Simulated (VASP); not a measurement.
# EuO (Fm-3m) in VASP: notebook

The runs below take EuO through single point, with PBE.

Program: VASP 6.6.1. These are calculated values, not measurements. Logs are shortened: lines on timing, memory, paths and dates and some standing lists are left out, and cuts for length are marked.

**Experimental background.**

A printed reference work, monograph reports, for a bulk crystal of EuO at 300 K: band gap 1.115 eV (optical).

The results are compared with them further down.

## 1. The cell of the first run

Symmetry: Fm-3m, No. 225, cubic system. The conventional cell has a = 5.061 Å, b = 5.061 Å, c = 5.061 Å, α = 90.00°, β = 90.00°, γ = 90.00°. Within 3.3 Å of Eu (site symmetry m-3m) lie 6 O at 2.53 Å. O (site symmetry m-3m) has 6 Eu at 2.53 Å within 3.3 Å.

## 2. Single point, PBE, collinear spin, antiferromagnetic start

INCAR

```
SYSTEM = EuO
PREC = Accurate
ENCUT = 600
EDIFF = 1E-6
ISMEAR = 0
SIGMA = 0.05
LREAL = .FALSE.
LASPH = .TRUE.
NELM = 200
ALGO = Normal
ISIF = 2
LWAVE = .FALSE.
LCHARG = .FALSE.
ISPIN = 2
MAGMOM = 7 -7 0 0
LORBIT = 11
LMAXMIX = 6
GGA = PE
NBANDS = 35
GGA_COMPAT = .FALSE.
```

KPOINTS

```
regular mesh
0
G
  8 8 6
  0 0 0
```

POSCAR

```
EuO
1.0
    0.0000000000      2.5302957811     -2.5302957811
    0.0000000000      2.5302957811      2.5302957811
    5.0605915622      0.0000000000      0.0000000000
Eu O
2 2
Direct
    0.0000000000      0.0000000000      0.0000000000
    0.5000000000      0.5000000000      0.5000000000
    0.0000000000      1.0000000000      0.5000000000
    0.5000000000      1.5000000000      1.0000000000
```

Potentials or basis: VASP PAW PBE potentials, release 64 (Eu, O).

The run is started by

```
cat potpaw_PBE.64/Eu/POTCAR potpaw_PBE.64/O/POTCAR > POTCAR
mpirun -np 1 vasp_std > vasp.out
```

OUTCAR:

```text
SYSTEM = EuO
   PREC = Accurate
   ENCUT = 600
   EDIFF = 1E-6
   ISMEAR = 0
   LREAL = .FALSE.
   LASPH = .TRUE.
   NELM = 200
   ISIF = 2
   ISPIN = 2
   LORBIT = 11
   GGA = PE

 ion  position               nearest neighbor table
   1  0.000  0.000  0.000-   3 2.53   4 2.53   3 2.53   4 2.53   4 2.53   4 2.53
   2  0.500  0.500  0.500-   3 2.53   4 2.53   4 2.53   3 2.53   3 2.53   3 2.53
   3  0.000  0.000  0.500-   1 2.53   2 2.53   1 2.53   2 2.53   2 2.53   2 2.53
   4  0.500  0.500  0.000-   1 2.53   2 2.53   2 2.53   1 2.53   1 2.53   1 2.53

  LATTYP: Found a simple tetragonal cell.
 ALAT       =     3.5783786104
 C/A-ratio  =     1.4142135624

  Lattice vectors:

 A1 = (   0.0000000000,   2.5302957811,  -2.5302957811)
 A2 = (   0.0000000000,   2.5302957811,   2.5302957811)
 A3 = (   5.0605915622,   0.0000000000,   0.0000000000)

Analysis of symmetry for initial positions (statically):
=====================================================================
 Subroutine PRICEL returns following result:

  LATTYP: Found a face centered cubic cell.
 ALAT       =     5.0605915622
[... 12 lines left out ...]
 Subroutine GETGRP returns: Found 16 space group operations
 (whereof 16 operations were pure point group operations)
 out of a pool of 16 trial point group operations.

The static configuration has the point symmetry D_4h.

Analysis of symmetry for dynamics (positions and initial velocities):
=====================================================================
 Subroutine PRICEL returns following result:

  LATTYP: Found a face centered cubic cell.
 ALAT       =     5.0605915622
[... 12 lines left out ...]
 Subroutine GETGRP returns: Found 16 space group operations
 (whereof 16 operations were pure point group operations)
 out of a pool of 16 trial point group operations.

The dynamic configuration has the point symmetry D_4h.

Analysis of structural, dynamic, and magnetic symmetry:
=====================================================================
 Subroutine PRICEL returns following result:

  LATTYP: Found a face centered cubic cell.
 ALAT       =     5.0605915622
[... 12 lines left out ...]
 Subroutine GETGRP returns: Found 16 space group operations
 (whereof 16 operations were pure point group operations)
 out of a pool of 16 trial point group operations.

The overall configuration has the point symmetry D_4h.

 Subroutine INISYM returns: Found 16 space group operations
 (whereof 16 operations are pure point group operations),
 and found     2 'primitive' translations

----------------------------------------------------------------------------------------

                                     Primitive cell

  volume of cell :      32.3999

  direct lattice vectors                    reciprocal lattice vectors
    -2.530295781 -2.530295781  0.000000000    -0.197605357 -0.197605357  0.197605357
    -2.530295781  0.000000000 -2.530295781    -0.197605357  0.197605357 -0.197605357
    -0.000000000 -2.530295781 -2.530295781     0.197605357 -0.197605357 -0.197605357

  length of vectors
     3.578378610  3.578378610  3.578378610     0.342262517  0.342262517  0.342262517

  position of ions in fractional coordinates (direct lattice)
     0.000000000  0.000000000  0.000000000
     0.500000000  0.500000000  0.500000000

  ion indices of the primitive-cell ions
   primitive index   ion index
                 1           1
                 2           3

----------------------------------------------------------------------------------------

 KPOINTS: regular mesh

Automatic generation of k-mesh.
 Grid dimensions read from file:
 generate k-points for:    8    8    6

 Generating k-lattice:

  Cartesian coordinates                     Fractional coordinates (reciprocal lattice)
     0.000000000  0.024700670 -0.024700670     0.125000000  0.000000000  0.000000000
     0.000000000  0.024700670  0.024700670     0.000000000  0.125000000  0.000000000
     0.032934226  0.000000000  0.000000000     0.000000000  0.000000000  0.166666667

  Length of vectors
     0.034932022  0.034932022  0.032934226

  Shift w.r.t. Gamma in fractional coordinates (k-lattice)
     0.000000000  0.000000000  0.000000000

 Subroutine IBZKPT returns following result:
 ===========================================

 Found     60 irreducible k-points:

 Following reciprocal coordinates:
            Coordinates               Weight
  0.000000  0.000000  0.000000      1.000000
  0.125000  0.000000  0.000000      4.000000
  0.250000  0.000000  0.000000      4.000000
  0.375000  0.000000  0.000000      4.000000
  0.500000  0.000000  0.000000      2.000000
  0.125000  0.125000  0.000000      4.000000
[... 16 lines left out ...]
  0.375000  0.125000  0.166667     16.000000
  0.500000  0.125000  0.166667      8.000000
 [... further k-points ...]
   k-points           NKPTS =     60   k-points in BZ     NKDIM =     60   number of bands    NBANDS=     35
   number of dos      NEDOS =    301   number of ions     NIONS =      4
   total plane-waves  NPLWV =  36000
   dimension x,y,z NGX =    30 NGY =   30 NGZ =   40
   dimension x,y,z NGXF=    60 NGYF=   60 NGZF=   80
   ions per type =               2   2
   NGX,Y,Z   is equivalent  to a cutoff of  13.94, 13.94, 13.14 a.u.
   NGXF,Y,Z  is equivalent  to a cutoff of  27.88, 27.88, 26.28 a.u.
 SYSTEM =  EuO
   PREC   = accura    normal or accurate (medium, high low for compatibility)
   ISTART =      0    job   : 0-new  1-cont  2-samecut
   ICHARG =      2    charge: 1-file 2-atom 10-const
   ISPIN  =      2    spin polarized calculation?
   LNONCOLLINEAR =      F non collinear calculations
   LSORBIT =      F    spin-orbit coupling
   LASPH  =      T    aspherical Exc in radial PAW
   ENCUT  =  600.0 eV  44.10 Ry    6.64 a.u.   7.15  7.15 10.11*2*pi/ulx,y,z
   NELM   =    200;   NELMIN=  2; NELMDL= -5     # of ELM steps
   EDIFF  = 0.1E-05   stopping-criterion for ELM
   LREAL  =      F    real-space projection
   EDIFFG = 0.1E-04   stopping-criterion for IOM
   NSW    =      0    number of steps for IOM
   IBRION =     -1    ionic relax: 0-MD 1-quasi-New 2-CG
   NFREE  =      0    steps in history (QN), initial steepest desc. (CG)
   ISIF   =      2    stress and relaxation
   ISYM   =      2    0-nonsym 1-usesym 2-fastsym
   POTIM  = 0.5000    time-step for ionic-motion
   TEBEG  =    0.0;   TEEND  =   0.0 temperature during run
   PSTRESS=    0.0 pullay stress
   NELECT =      46.0000    total number of electrons
   NUPDOWN=      -1.0000    fix difference up-down
   EMIN   =  10.00;   EMAX   =-10.00  energy-range for DOS
   EFERMI =   0.00;   METHOD = LEGACY
   ISMEAR =     0;   SIGMA  =   0.05  broadening in eV -4-tet -1-fermi 0-gaus
   EFERMI_NEDOS =   21; number of points for ismear=-14 and -15
   IALGO  =     38    algorithm
   IMIX   =      4    mixing-type and parameters
     AMIX     =   0.40;   BMIX     =  1.00
     AMIX_MAG =   1.60;   BMIX_MAG =  1.00
  volume/ion in A,a.u.               =      16.20       109.32
  Fermi-wavevector in a.u.,A,eV,Ry     =   1.460392  2.759741 29.017760  2.132745
  Thomas-Fermi vector in A             =   2.576847
   LORBIT       =     11    0 simple, 1 ext, 2 COOP (PROOUT), +10 PAW based schemes
   GGA     = PE    functional components
   LHFCALC =     F    Hartree Fock is set to
   AEXX    =    0.0000 exact exchange contribution
   IVDW    =     0    specifies the selected vdW correction
   LEPSILON=     F    determine dielectric tensor
   LRPA    =     F    only Hartree local field effects (RPA)
 spin polarized calculation
 Gauss-broadening in eV      SIGMA  =   0.05
  energy-cutoff  :      600.00
  volume of cell :       64.80
 maximum number of plane-waves:      2212
 NGX is ok and might be reduce to    30

 number of electron      46.0000008 magnetization      -0.0000000

 number of electron      46.0000008 magnetization       0.0000000

 Free energy of the ion-electron system (eV)
  ---------------------------------------------------
  ext. energy  EPLUGINS =         0.00000000
  ---------------------------------------------------
  free energy    TOTEN  =       -44.01146495 eV

  energy without entropy =      -44.00893301  energy(sigma->0) =      -44.01019898

 E-fermi :   4.9097     XC(G=0): -11.1521

 val. band max:        4.9010027351   @ k =   0.1250   0.0000   0.0000
 cond. band min:       4.9130530864   @ k =   0.5000   0.5000   0.1667
 fundamental gap:      0.0120503513
 Fermi energy:         4.9097328457

 spin component 1

 k-point     1 :       0.0000    0.0000    0.0000
  band No.  band energies     occupation
      1     -36.4139      1.00000
      2     -33.4065      1.00000
      3     -15.4382      1.00000
      4     -15.0441      1.00000
      5     -15.0441      1.00000
      6     -13.9605      1.00000
[... 901 lines left out ...]
     34       9.6712      0.00000
     35      10.2775      0.00000

 [... further k-points ...]

 spin component 2

 k-point     1 :       0.0000    0.0000    0.0000
  band No.  band energies     occupation
      1     -36.4139      1.00000
      2     -33.4065      1.00000
      3     -15.4382      1.00000
      4     -15.0441      1.00000
      5     -15.0441      1.00000
      6     -13.9605      1.00000
[... 901 lines left out ...]
     34       9.6712      0.00000
     35      10.1998      0.00000

 [... further k-points ...]

------------------------ aborting loop because EDIFF is reached ----------------------------------------

  FORCE on cell =-STRESS in cart. coord.  units (eV):
  Direction    XX          YY          ZZ          XY          YZ          ZX
  --------------------------------------------------------------------------------------
  -------------------------------------------------------------------------------------
  Total       -0.0466071     -0.4543370     -0.4543370      0.0000000      0.0000000      0.0000000
  in kB       -1.1523609    -11.2334934    -11.2334934      0.0000000      0.0000000      0.0000000
  external PRESSURE =      -7.8731159 kB  Pullay stress =       0.0000000 kB

 VOLUME and BASIS-vectors are now :
 -----------------------------------------------------------------------------
  energy-cutoff  :      600.00
  volume of cell :       64.80
      direct lattice vectors                 reciprocal lattice vectors
     0.000000000  2.530295781 -2.530295781     0.000000000  0.197605357 -0.197605357
     0.000000000  2.530295781  2.530295781     0.000000000  0.197605357  0.197605357
     5.060591562  0.000000000  0.000000000     0.197605357  0.000000000  0.000000000

 POSITION                                       TOTAL-FORCE (eV/Angst)
 -----------------------------------------------------------------------------------
      0.00000      0.00000      0.00000         0.000000      0.000000     -0.000000
      2.53030      2.53030      0.00000        -0.000000     -0.000000     -0.000000
      2.53030      0.00000      0.00000         0.000000      0.000000      0.000000
      0.00000      2.53030      0.00000         0.000000      0.000000      0.000000
 -----------------------------------------------------------------------------------
    total drift:                               -0.000000      0.000000      0.000000

  FREE ENERGIE OF THE ION-ELECTRON SYSTEM (eV)
  ---------------------------------------------------
  free  energy   TOTEN  =       -44.0114649485 eV

  energy  without entropy=      -44.0089330062  energy(sigma->0) =      -44.01019898

 total charge

# of ion       s       p       d       f       tot
--------------------------------------------------
    1        2.032   5.768   0.425   6.597  14.822
    2        2.032   5.768   0.425   6.597  14.822
    3        1.552   3.410   0.000   0.000   4.962
    4        1.552   3.410   0.000   0.000   4.962
--------------------------------------------------
tot          7.169  18.355   0.850  13.194  39.568

 magnetization (x)

# of ion       s       p       d       f       tot
--------------------------------------------------
    1       -0.014  -0.110   0.069   6.528   6.473
    2        0.014   0.110  -0.069  -6.528  -6.473
    3        0.002   0.036   0.000   0.000   0.038
    4       -0.002  -0.036   0.000   0.000  -0.038
--------------------------------------------------
tot          0.000   0.000   0.000   0.000   0.000
```

It took 6.8 min on 1 thread of Intel Xeon Platinum 8488C (Sapphire Rapids), shared host; peak memory 0.4 GiB.

Results:

* Free energy: -44.0115 eV
* Pressure: -0.8 GPa
* Band gap on the k mesh: zero (filled and empty bands overlap)
* Net moment: 0.00 μB per cell
* Site moments: Eu +6.47, -6.47; O +0.04, -0.04 μB
* Valence electrons inside the program's atomic spheres: Eu 14.82; O 4.96

Stress tensor (GPa, compression positive):
```
-0.12  0.00  0.00
 0.00 -1.12  0.00
 0.00  0.00 -1.12
```

Caveat: spin-orbit coupling is left out, which moves the levels of the heavy elements; semilocal functionals describe open f shells poorly, which spoils levels, moments and volumes.

## 3. Single point, PBE, collinear spin, ferromagnetic start

INCAR

```
SYSTEM = EuO
PREC     = Accurate       ! precision mode
ENCUT    = 600            ! plane-wave cutoff, eV
EDIFF    = 1E-6           ! SCF threshold, eV
ISMEAR   = 0              ! smearing method
SIGMA    = 0.05           ! smearing width, eV
LREAL    = .False.        ! projectors in reciprocal space
LASPH    = .True.         ! aspherical terms in the spheres
NELM     = 200            ! most SCF steps
ALGO     = Normal         ! electronic algorithm
ISIF     = 2              ! what is computed and relaxed
LWAVE    = .False.        ! write WAVECAR
LCHARG   = .True.         ! write CHGCAR
ISPIN    = 2              ! spin polarisation
MAGMOM   = 7 7 0 0        ! initial moments
LORBIT   = 11             ! projections on sites
LMAXMIX  = 6              ! l up to which the mixer works
GGA      = PE             ! functional
LELF     = .True.         ! ELF
LVHAR    = .True.       
NBANDS   = 35             ! bands
GGA_COMPAT= .False.
```

KPOINTS

```
Automatic mesh
0
Gamma
  8 8 6
  0 0 0
```

POSCAR is that of step 2.

Potentials or basis: VASP PAW PBE potentials, release 64 (Eu, O).

The run is started by

```
cat potpaw_PBE.64/Eu/POTCAR potpaw_PBE.64/O/POTCAR > POTCAR
mpirun -np 1 vasp_std > vasp.out
```

Run time: 5 min. Hardware: 1 thread of Oxide Virtual Turin-like, shared host; peak memory 0.37 GiB.

The run converged. Its results:

* Free energy: -44.0863 eV
* Pressure: -0.1 GPa
* Net moment: 13.90 μB per cell
* Site moments: Eu +6.58; O -0.10 μB
* Valence electrons inside the program's atomic spheres: Eu 14.83; O 4.96

Levels at points of the mesh, in eV from the Fermi level:
Spin up:
```csv
k point,band 27,band 28,band 29,band 30,band 31,band 32,band 33,band 34
"(0.00, 0.00, 0.00)",-0.19,-0.03,-0.03,0.09,0.09,0.09,1.61,1.61
"(0.50, 0.00, 0.00)",-0.28,-0.28,-0.24,-0.24,2.13,2.13,2.85,2.85
"(0.50, 0.50, 0.00)",-0.30,-0.30,-0.03,-0.03,-0.03,-0.03,3.65,3.65
"(0.00, 0.00, 0.50)",-0.02,-0.02,-0.02,-0.02,0.20,0.20,1.93,1.93
"(0.50, 0.00, 0.50)",-0.27,-0.27,-0.24,-0.24,2.33,2.33,4.51,4.53
"(0.50, 0.50, 0.50)",-0.28,-0.28,-0.28,-0.28,1.92,1.92,1.92,1.92
```
Spin down:
| k point | band 13 | band 14 | band 15 | band 16 | band 17 | band 18 | band 19 | band 20 |
| --- | --- | --- | --- | --- | --- | --- | --- | --- |
| (0.00, 0.00, 0.00) | -3.91 | -3.84 | -3.81 | -3.81 | -0.36 | 0.93 | 2.73 | 2.73 |
| (0.50, 0.00, 0.00) | -4.94 | -4.94 | -4.08 | -4.08 | 2.40 | 2.40 | 3.56 | 3.56 |
| (0.50, 0.50, 0.00) | -3.81 | -3.81 | -3.81 | -3.81 | -0.37 | -0.37 | 4.15 | 4.15 |
| (0.00, 0.00, 0.50) | -3.95 | -3.95 | -3.95 | -3.95 | 0.72 | 0.72 | 2.90 | 2.90 |
| (0.50, 0.00, 0.50) | -5.05 | -5.05 | -5.05 | -5.05 | 3.16 | 3.16 | 3.67 | 3.67 |
| (0.50, 0.50, 0.50) | -3.97 | -3.97 | -3.97 | -3.97 | 2.31 | 2.31 | 2.31 | 2.31 |

Caveat: spin-orbit coupling is left out, which moves the levels of the heavy elements; semilocal functionals describe open f shells poorly, which spoils levels, moments and volumes. The state reached can hang on the start; a lower one may exist.

## 4. How close it comes

Step 2. Against the measured gap of EuO, 1.115 eV (optical; 300 K; a printed reference work, monograph), the calculated 0.00 eV is off by -1.11 eV. So large a miss can be the level of theory's own, or it may mean another phase, state or a wrong row. Spin-orbit coupling on Eu is left out. The value is that of PBE on a finite k mesh, which can miss the band edges, without temperature or zero-point motion. Semilocal functionals fall short of measured gaps as a rule.

Step 3. Measured gap of EuO: 1.115 eV (optical; 300 K; a printed reference work, monograph). This calculation gives 0.00 eV (-1.11 eV). So large a miss can be the level of theory's own, or it may mean another phase, state or a wrong row. Spin-orbit coupling on Eu is left out. The value is that of PBE on a finite k mesh, which can miss the band edges, without temperature or zero-point motion. Semilocal functionals fall short of measured gaps as a rule. The run's magnetic order (collinear spin, ferromagnetic start) needn't be the measured crystal's.
